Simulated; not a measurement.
Level of theory: DFT PBE, scalar-relativistic, plane waves, PAW. All cells share a 420 eV cutoff and Γ-centred k meshes spaced about 0.3 Å⁻¹ or finer (0.25 for metals, 2π included). No spin polarisation in the final relaxations.

Temperature and zero-point effects are left out. All come from trial cells, and lower structures may exist.

Question: Which of these relaxed structures of Te2Mo2Pt is the lowest in energy?
A.

```
Te Mo Pt
1.0
     4.08454    0.00000    0.00000
    -2.04227    3.53731    0.00000
     0.00000    0.00000    8.97185
Te Mo Pt
2 2 1
Direct
  0.66667 0.33333 0.80568
  0.66667 0.33333 0.19432
  0.00000 0.00000 0.36220
  0.00000 0.00000 0.63780
  0.66667 0.33333 0.50000
```

B.

```
Te Mo Pt
1.0
     4.46444    0.00000    0.00000
    -2.23222    3.86632    0.00000
     0.00000    0.00000    7.64882
Te Mo Pt
2 2 1
Cartesian
  0.0000 2.5775 5.6048
  2.2322 1.2888 2.0440
  0.0000 2.5775 0.6629
  2.2322 1.2888 6.9859
  0.0000 0.0000 0.0000
```

C.

```
Te Mo Pt
1.0
     7.08386    0.00000    0.00000
     0.00000    7.08386    0.00000
     0.00000    0.00000    3.88322
Te Mo Pt
4 4 2
Cartesian
  4.6939 1.1520 1.9416
  2.3900 5.9319 1.9416
  1.1520 2.3900 1.9416
  5.9319 4.6939 1.9416
  0.9210 4.4629 0.0000
  6.1629 2.6210 0.0000
  4.4629 6.1629 0.0000
  2.6210 0.9210 0.0000
  0.0000 0.0000 0.0000
  3.5419 3.5419 0.0000
```

Answer: A. It has space group P-6m2 (No. 187); the next, B, with space group P-3m1 (No. 164), lies 44 meV/atom higher. Counting Te atoms around Mo and Pt (those within 1.25 times the shortest such distance or 1.15 times the sum of covalent radii, 1.27 where that leaves under three; the shortest distance is added where it exceeds 1.18 times the sum of covalent radii), the lowest has Mo 3, Pt 2 and the next has Mo 4, Pt 6 from 3.3 Å. Even the lowest lies +0.07 eV/atom against the elements.

Weakly bound directions are ill-defined at this level, which has no dispersion term (P-3m1), and this can change margins and order among such cells. These runs have no spin–orbit coupling, which can matter for Pt and Te. Cells relaxed within their symmetry can be saddle points. Some types were kept out of the candidates beforehand, so the set may lack a known form.

Time and hardware: 6 of the runs behind this (PBE cell relaxation; inputs of 5 to 10 atoms) took 63 s to 5.6 min of wall time each (median 2.2 min), on one thread of Arm Neoverse V2. Launch command: `dft run input.yaml --threads 1 --pin off --max-ram 2560MiB --backend cpu --events-out ev --progress --plain --runs-dir out`. The hosts were shared with other jobs. The program was a development build.
